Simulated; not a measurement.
## RbZn₄As₃: reading a single point

```xyz
8
Lattice="4.2005 -0.0171 -0.0064 -0.0171 4.1890 0.0312 -0.0159 0.0775 10.5121" Properties=species:S:1:pos:R:3 pbc="T T T"
Rb    4.0799    0.2404    5.1783
Zn    4.1001    2.2535    1.6451
Zn    2.0537    4.0671    1.6679
Zn    0.0265    2.0623    8.8991
Zn    2.0098    4.1921    8.8548
As    2.1502    2.0098    2.7665
As    2.1876    1.8874    7.5793
As    4.0698    4.1282   10.4140
```

Level: PBE, no spin polarisation; 420 eV; 4×4×2 (shifted by 0, 0.5, 0 steps) mesh; gaussian occupations (width 0.0136 eV); the program, fixed geometry.

**Charges.** Bader charges in e: Rb +0.78, Zn +0.48, As -0.91 to -0.88. In the mean Rb gives up most and As takes most.
**Forces.** The largest is on As6: 2.62 eV/Å, components (-1.18, -0.76, 2.22). It makes 147° with the line to a nearest neighbour, Zn2 at 2.26 Å, pointing away from it.
**Formation energy.** -0.20 eV an atom against the elements' usual phases (free molecules for gases, crystals otherwise, with no correction for O₂ or N₂), so it is bound against them; other compounds may still compete. Relaxing would lower it.
**Electronic structure.** The gap on the k mesh is 0.73 eV; the mesh may miss the band edges, so the true gap of this level can be smaller.

Origin: a known structure type with other elements, at an estimated volume, so it need not be a known compound. Caveats: an odd or shifted mesh can miss the band edges, so this level's true gap may be smaller; atoms or cell far from equilibrium.

Run time: the run behind this (8 atoms in its input) needed 2.6 min (wall time) on one thread (processor not recorded). The program was a development build.
